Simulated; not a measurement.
## Two states of VF3

```yaml
crystal:
  lattice:
    - [3.89533, 0.00000, 0.00000]
    - [0.00000, 3.89533, 0.00000]
    - [0.00000, 0.00000, 3.89533]
  atoms:
    - { symbol: V, position: [0.00000, 0.00000, 0.00000] }
    - { symbol: F, position: [0.50000, 0.00000, 0.00000] }
    - { symbol: F, position: [0.00000, 0.50000, 0.00000] }
    - { symbol: F, position: [0.00000, 0.00000, 0.50000] }
```

Method: PBE, with U_eff = 3.44 eV on V d (all-electron-ortho-atomic projectors); PAW, plane waves to 420 eV, 6×6×6 Γ-centred mesh, fermi-dirac occupations (width 0.0258 eV), atoms fixed.

State A: V1 up (collinear spin). State B: no moments (no spin polarisation).

Q: Compare the two self-consistent states.

A: State A is lower by 479.8 meV an atom at zero smearing.

```csv
state,free energy (meV/atom),largest moment in a small sphere (μB),net moment (μB/cell),gap on mesh (eV),pressure (GPa),largest force (eV/Å)
A,0.0,1.54,2.00,1.37,2.7,0.00
B,479.6,0.00,0.00,metal,1.7,0.00
```

Origin: a known structure type with other elements, at an estimated volume, so it need not be a known compound.

Timing: of two timed runs behind this (inputs of 4 atoms), the shorter needed 51 s of wall time and the longer 85 s, on one thread (processor not recorded). The program was a development build.
